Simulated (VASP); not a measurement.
Crystal: Zn2SnN2.

```xyz
10
Lattice="3.3751 -0.0145 0.0658 -3.4002 5.8833 -0.1080 0.1618 -0.0599 8.2636" Properties=species:S:1:pos:R:3 pbc="T T T"
Zn    1.7569    0.9270    2.4488
Zn    0.1085    3.9003    2.6635
Zn    1.7992    0.9407    5.8923
Zn    0.2584    3.8427    5.8275
Sn    0.0107    2.0442    0.0484
Sn   -1.7307    4.9485    0.0216
N     0.1060    2.0699    2.0221
N    -1.7146    4.8371    2.1153
N     0.2036    1.9997    6.0517
N    -1.4961    4.7960    5.9552
```

The cell was built by a generator and needn't be a form met in nature.

| Quantity | Value |
| --- | --- |
| Program | VASP 6.6.1 |
| Task | relaxation of cell and atoms |
| Functional | PBE |
| Potentials or basis | VASP PAW PBE potentials, release 64 (Zn, Sn_d, N) |
| Cutoff | 520 eV |
| k mesh | 8 × 8 × 3 |
| Occupations | gaussian, width 0.15 eV |
| Spin | no spin polarisation |

At the start: pressure 2.2 GPa; volume 16.36 Å³/atom.

Question: How do energy, volume and symmetry change on relaxing?

Answer: Over 25 steps the energy falls by 80.2 meV/atom and the volume is 16.43 Å³/atom (+0.4 %); space group P1 (No. 1, to 0.05 Å).

The path:
```csv
step,energy change (eV),largest force (eV/Å),pressure (GPa),volume (Å³)
1,0.0000,2.8452,2.16,163.61
2,-0.5936,0.9077,-2.32,168.85
3,-0.6089,0.8837,-2.02,167.99
4,-0.7146,0.5691,0.51,163.63
5,-0.7161,0.5352,0.88,163.05
6,-0.7618,0.3468,0.42,163.86
7,-0.7733,0.2938,-0.10,164.53
8,-0.7872,0.1409,-0.20,164.54
9,-0.7878,0.1429,-0.15,164.54
10,-0.7925,0.1119,0.02,164.09
11,-0.7927,0.1203,0.28,163.91
12,-0.7959,0.0948,0.12,164.20
13,-0.7972,0.1031,-0.08,164.47
14,-0.7991,0.0718,-0.17,164.35
15,-0.7992,0.0621,0.08,164.32
16,-0.8000,0.0641,-0.04,164.48
17,-0.8002,0.0634,-0.15,164.63
18,-0.8009,0.0578,-0.33,164.56
19,-0.8018,0.0583,-0.04,164.34
20,-0.8022,0.0320,0.05,164.23
21,-0.8022,0.0340,0.24,164.20
22,-0.8024,0.0347,-0.04,164.33
23,-0.8024,0.0362,0.07,164.31
24,-0.8024,0.0347,-0.03,164.33
25,-0.8025,0.0255,0.11,164.33
```

Final structure:
```
Zn Sn N
1.0
     3.37168    0.00150    0.03717
    -3.36903    5.86517   -0.05092
     0.08872   -0.01828    8.30889
Zn Sn N
4 2 4
Direct
  0.67208 0.17137 0.30109
  0.67190 0.67195 0.30348
  0.69620 0.16753 0.70464
  0.69476 0.66779 0.70236
  0.35919 0.34128 0.00296
  0.34208 0.83449 0.00270
  0.34167 0.33940 0.26794
  0.34122 0.83903 0.26813
  0.36246 0.33573 0.73811
  0.36144 0.83561 0.73706
```

Run time: the PBE cell relaxation behind this (10 atoms in its input) took 14 min of wall time on 8 MPI ranks of Intel Xeon Platinum 8488C (Sapphire Rapids). Command: `mpirun -np 8 vasp_std > vasp.out`. The host was shared with other jobs.
